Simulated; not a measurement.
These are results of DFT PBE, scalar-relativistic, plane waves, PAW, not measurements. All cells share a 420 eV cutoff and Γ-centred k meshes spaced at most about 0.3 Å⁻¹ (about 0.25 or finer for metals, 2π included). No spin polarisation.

Temperature and zero-point effects are left out.

Compare these two cells of In₃GaN₂, each relaxed at this level.

A. Space group P-6m2 (No. 187), hexagonal, a = 5.662 Å, c = 5.858 Å. Around In on its first site lie 2 Ga at 2.93 Å, 3 In at 3.27 Å and 6 N at 3.32 Å; around In on its second site lie 2 In at 2.93 Å and 3 Ga at 3.27 Å; around In on its third site lie 2 In at 2.93 Å, 3 In at 3.27 Å and 6 N at 3.32 Å; Ga is surrounded by 2 In at 2.93 Å and 3 In at 3.27 Å; N is surrounded by 1 N at 1.11 Å and 6 In at 3.32 Å.

B. Space group P6/mmm (No. 191), hexagonal, a = 6.281 Å, c = 3.150 Å. Around In lie 4 N at 2.40 Å, 6 In at 3.14–3.15 Å and 4 Ga at 3.51 Å; Ga is surrounded by 2 Ga at 3.15 Å and 12 In at 3.51 Å; N is surrounded by 6 In at 2.40 Å.

Problem. Which would you expect to be lower, and how large is the difference?

Solution. A is lower, by 0.32 eV/atom. A has space group P-6m2 (No. 187), 27.1 Å³/atom and no gap on its mesh; B has space group P6/mmm (No. 191), 17.9 Å³/atom and no gap. Counting N atoms around Ga and In (those within 1.25 times the shortest such distance or 1.15 times the sum of covalent radii; a plus sign parts nearer from farther groups; the shortest distance is added where it is long for a bond; a slash parts the counts of unlike sites), A has In 6 from 3.3 Å/6+6 from 4.0 Å, Ga 6+6 from 4.0 Å and B has In 4, Ga 6 from 3.6 Å. A holds N–N pairs as short as in free N₂ molecules (shortest 1.11 Å); in B the shortest N–N distance is 3.15 Å. The lower one is the more open, so pressure narrows the difference. Even the lower one lies +0.34 eV/atom against the reference forms of the elements (uncorrected), so neither is stable at this level. Both come from invented guesses.

Cells relaxed within their symmetry can be saddle points.

The preference for A reflects the strength of the N–N triple bond rather than favourable nitride formation. Its N–N distance of 1.11 Å indicates little filling of the π* orbitals, and the nearest In atoms, at 3.32 Å, are too far away for ordinary In–N bonds. A is thus best read as molecular nitrogen held in an In–Ga metal framework. Its energy above the elements probably reflects the cost of opening that framework to house weakly interacting molecules.

B breaks the N–N bond but gains little in return: its In–N contacts of 2.40 Å are long, and Ga, which normally binds nitrogen more strongly than In does, has no close N neighbour. Even with fully reduced nitride ions, this metal-rich composition would leave electrons over for metal–metal bonding, consistent with the missing gap.

The ordering therefore doesn't show that nitrogen prefers to remain molecular at this composition. GaN is a well-known stable nitride, and an arrangement with real Ga–N bonds, or a mixture of GaN with In-rich phases, could well lie lower than both cells.
